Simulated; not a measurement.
# ZnPt: a single-point run

Aim: a sound single-point run of ZnPt. The structure is shown as the input types it.

Program: an electronic-structure code. Level of theory: DFT, PBE, all-electron PAW with datasets made for the crystal, scalar-relativistic. These are calculated values, not measurements.

2 further runs of the same task are left out: 2 that didn't finish.

## (1) The structure to begin with

The structure is tetragonal, space group P4/mmm (No. 123). The conventional cell has a = 2.877 Å, b = 2.877 Å, c = 3.526 Å, α = 90.00°, β = 90.00°, γ = 90.00°. Around Zn (site symmetry 4/mmm) lie 8 Pt at 2.69 Å and 4 Zn at 2.88 Å. Pt (site symmetry 4/mmm) has 8 Zn at 2.69 Å and 4 Pt at 2.88 Å as nearest neighbours.

Structure file:

```cif
data_structure
_symmetry_space_group_name_H-M 'P4/mmm'
_symmetry_Int_Tables_number 123
_cell_length_a 2.8771
_cell_length_b 2.8771
_cell_length_c 3.5260
_cell_angle_alpha 90.000
_cell_angle_beta 90.000
_cell_angle_gamma 90.000
_cell_volume 29.19
loop_
_atom_site_label
_atom_site_type_symbol
_atom_site_symmetry_multiplicity
_atom_site_Wyckoff_symbol
_atom_site_fract_x
_atom_site_fract_y
_atom_site_fract_z
_atom_site_occupancy
Zn1 Zn 1 d 0.50000 0.50000 0.50000 1
Pt1 Pt 1 a 0.00000 0.00000 0.00000 1
```

## (2) Running it

input.yaml reads:

```yaml
crystal:
  lattice:
    - [2.8771146096, 0.0, 0.0]
    - [0.0, 2.8771146096, 0.0]
    - [0.0, 0.0, 3.5259684137]
  atoms:
    - { symbol: Zn, position: [0.5, 0.5, 0.5] }
    - { symbol: Pt, position: [0.0, 0.0, 0.0] }
kpoints:
  mp_grid: { grid: [1, 1, 1] }
scf:
  occupations: { method: fermi_dirac, width: 0.05 }
  max_iter: 60
hamiltonian:
  xc: pbe
  pseudopotentials: { kind: all_electron, datasets: crystal }
output:
  forces: true
  stress: true
  eigenvalues: true
  efg: { contact_densities: true }
```

Run with:

```console
$ dft run input.yaml --threads 1 --pin off --max-ram 2048MiB --backend cpu --events-out ev --progress --plain --runs-dir out
```

**Question.** How will this run end, and is anything wrong with its input?

The program finished normally, with warnings (crystal datasets made, gradients without spin orbit). It gives a pressure of 23 GPa, which is large; a structure far from rest gives such values too, whatever the setting.

In the input, kpoints.mp_grid.grid is [1, 1, 1]. One k-point can't sample the Brillouin zone of so small a cell.

The test: set kpoints.mp_grid.grid to [14, 14, 12].

Timing: of two timed runs behind this (inputs of 2 atoms), the shorter took 2.4 s of wall time and the longer 16 s, on one thread of Intel Xeon 6975P-C (Granite Rapids). The hosts were shared, so the times are rough. The program was a development build.
